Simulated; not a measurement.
# A defect in a wire: Al wire of staggered 3-rings, Pd in place of one Al, part 2 of 4

Wanted: the relaxed defect and the transmission past it, beside the channels of the perfect wire.

DFT PBE, plane waves, PAW; relaxation of a wire's period (the session's first sound run).

So far. Step 2 (The relaxed wire): The cell's length comes to 4.297 Å with spin left out.

### Step 3. Bands of the perfect wire

This step: DFT PBE, plane waves, PAW; channels and complex bands of a perfect wire.

At the relaxed period the Bloch states of the perfect wire are found at each energy: those that move forward count the open channels, and those that decay describe how a disturbance dies away inside the wire itself. An energy step of 0.035 eV is under the 0.039 eV that the program asks for its thermal average at 300 K.

File input.yaml:

```yaml
crystal:
  lattice:
    - [10.033, 0.0, 0.0]
    - [0.0, 9.6, 0.0]
    - [0.0, 0.0, 4.2971976369]
  atoms:
    - { symbol: Al, position: [0.418531576, 0.648345437, 0.0] }
    - { symbol: Al, position: [0.418531576, 0.351610519, 0.0] }
    - { symbol: Al, position: [0.663898635, 0.499977978, 0.0] }
    - { symbol: Al, position: [0.336068799, 0.499977978, 0.5] }
    - { symbol: Al, position: [0.581435858, 0.648345437, 0.5] }
    - { symbol: Al, position: [0.581435858, 0.351610519, 0.5] }
kpoints:
  mp_grid: { grid: [1, 1, 19] }
scf:
  occupations: { method: fermi_dirac, width: 0.05 }
hamiltonian:
  xc: pbe
output:
  transmission:
    e_range: [-1.26, 1.26]
    de: 0.035
    kmesh: [1, 1]
    reduced_basis: true
    leads: [[0, 0]]
basis:
  ecutwfc: "350 eV"
```

Launch:

```sh
dft run input.yaml --threads 4 --pin off --max-ram 16384MiB --backend cpu --events-out ev --progress --plain --runs-dir out
```

Numbers of over 12 decimals in the logs are rounded to 6 here.

Output:

```text
Warning: basis.ecutwfc = 350 eV is below the records' recommended 420 eV, and the density's cutoff is lower with it unless basis.ecutrho_ratio is high enough to keep the records' density cutoff: compare with a run at a higher cutoff
[...]
Crystal: 6 atoms, lattice volume = 413.892 Å³
Basis set: ecut = 350 eV, 6143 PW (Γ)
Bands: 15, of which v1, the nominal top of the filled ones, is band 9 counted from 1 (8 counted from 0)
Symmetry: 8 space group operations
[...]
k-points: 10 of 19
[...]
SCF iter   1: F=—  HF=-3220.381111 eV  |F-HF|=—  |Δ(HF+E_count)|=         —  Δρ=1.60e-3  dr2=2.98e-2  ethr=1.77e-3  ⟨swp⟩=8.9  Hψ=1160  notcnv=0
[...]
SCF iter   6: F=-3220.377958 eV  HF=-3220.377958 eV  |F-HF|=1.03e-8  |Δ(HF+E_count)|=   1.37e-7  Δρ=9.81e-7  dr2=1.68e-8  ethr=5.56e-10  ⟨swp⟩=6.8  Hψ=634  notcnv=0
SCF 1 converged in 6 iterations: F = -3220.377958 eV  dr2 = 1.68e-8
[...]
transmission: 5 of 30 steps passed
transmission: 10 of 30 steps passed
[...]
transmission: 30 of 30 steps passed
SCF converged after 6 iterations
Free energy (F): -3220.377958 eV
[...]
Internal energy: -3220.351846 eV  (E = F + TS)
E sigma→0 (E₀):  -3220.364902 eV
Entropy (-TS):   -0.026112 eV (-4.352 meV/atom)
Fermi energy:    -1.151511 eV
[...]
--- Band table (eV; the first three rows and the last of 10) ---
  k-point 0: bands = [... 5 lower, -3.1804, -2.9808, -1.9356, -0.3532, -0.3292, 0.1094, 0.1621, 0.4225, ... 2 higher]
  k-point 1: bands = [... 5 lower, -3.4142, -2.9607, -1.5365, -0.6292, -0.6089, 0.1180, 0.1817, 0.4278, ... 2 higher]
  k-point 2: bands = [... 5 lower, -3.3538, -2.9000, -1.1788, -1.1611, -0.7971, 0.1410, 0.2401, 0.4375, ... 2 higher]
  k-point 9: bands = [... 5 lower, -4.9517, -1.8230, -1.7825, -1.4545, -1.4145, -1.3980, -1.0570, 1.8452, ... 2 higher]
--- Transmission ---
  basis      : 707 plane waves across, 5 finite elements along
  points     : 1, standing for a mesh of 1 x 1
  filling    : by the input's occupations and mesh, since the crystals that have channels conduct as metals do. If one of these is a semiconductor, that mesh has misplaced its level
  energies   : 73 from -1.260000 to 1.260000 eV about the Fermi level, 0.035000 eV apart; the leads are filled to 0.000000 eV, and channels, transmission and decay are at 0.000000 eV
  crystal 0  : Al6, at the sites [0, 0], period 4.2972 Å: whole cells are its period
    offset         : up to 0.0000 Å between an atom of the period and one for which it stands
    filled         : 24.2 meV over the level at which it is neutral
    channels       : 6.000000e0 a spin
    conductance    : 4.8266e14 S/m² at 300 K; may be off by some 0.0 % by where its bands' edges are placed, 0.0 % from the distance to neutral
```

Elapsed: 39 s, on 4 threads of Arm Neoverse V1, shared host; peak memory 0.89 GiB; 2 min of CPU time.

Reading the cycles: dr2 is the Hartree energy of the density residual (eV), the measure of convergence; HF is the Harris–Foulkes estimate of the energy, which meets the free energy F at convergence.

Numbers from this step:

```yaml
energy_at_zero_smearing: -3220.3649 eV
channels_at_the_energy_nearest_the_fermi_level_one_spin: 6
conductance_of_the_lead_as_this_run_defines_it: 6.000 G₀
band_gap: 0 eV
```

Open channels of the lead, one spin against energy, zero at the Fermi level:

```tsv
energy (eV)	open channels of the lead, one spin
-1.26	5
-1.19	5
-1.08	5
-1.01	5
-0.91	5
-0.84	5
-0.73	6
-0.67	6
-0.56	6
-0.49	6
-0.39	6
-0.32	6
-0.21	6
-0.14	6
-0.04	6
0.00	6
0.04	6
0.14	6
0.21	6
0.32	6
0.39	6
0.49	6
0.56	6
0.67	6
0.73	6
0.84	4
0.91	4
1.01	4
1.08	4
1.19	4
1.26	5
```

The slowest values at each energy, most degenerate partners merged, listed up to 1.5 1/Å. The Im kz of the slowest decaying states by energy, zero at the Fermi level:

```tsv
energy (eV)	decay 1 (Å⁻¹)	decay 2 (Å⁻¹)	decay 3 (Å⁻¹)	decay 4 (Å⁻¹)
-1.190	0.0567	0.847	0.879	0.932
-1.015	0.0467	0.817	0.850	0.906
-0.805	0.0152	0.779	0.815	0.872
-0.595	0.740	0.778	0.837	0.845
-0.385	0.698	0.738	0.801	0.809
-0.210	0.661	0.704	0.769	0.777
0.000	0.614	0.659	0.729	0.737
0.210	0.563	0.610	0.685	0.695
0.385	0.517	0.566	0.647	0.657
0.595	0.455	0.505	0.597	0.608
0.805	0.0141	0.383	0.433	0.540
1.015	0.0548	0.0583	0.294	0.336
1.190	0.0699	0.0725	0.189	0.197
```

By hand: the program gives 4.8266 × 10^14 S/m² over the cell's cross-section of 96.32 Å² = 9.632 × 10^-19 m², so one cell conducts 4.649 × 10^-4 S. Divided by G0 = 2e²/h = 7.748 × 10^-5 S this is 6.00 G0, a resistance of 2.15 kΩ.

At the computed energy nearest the Fermi level there are 6 channels a spin, and the thermal average gives 6.00 G₀.

(Part 2 of 4 ends here.)

[Logs are printed without paths, hosts, clocks, repeated set-up lines and the standing remarks that a program may print on its own settings, such as how far it seeks lower states.]

[Hosts, paths, dates, database ids (printed as entryN), source tags and the programs' standing remarks are cut or masked in the printed files.]
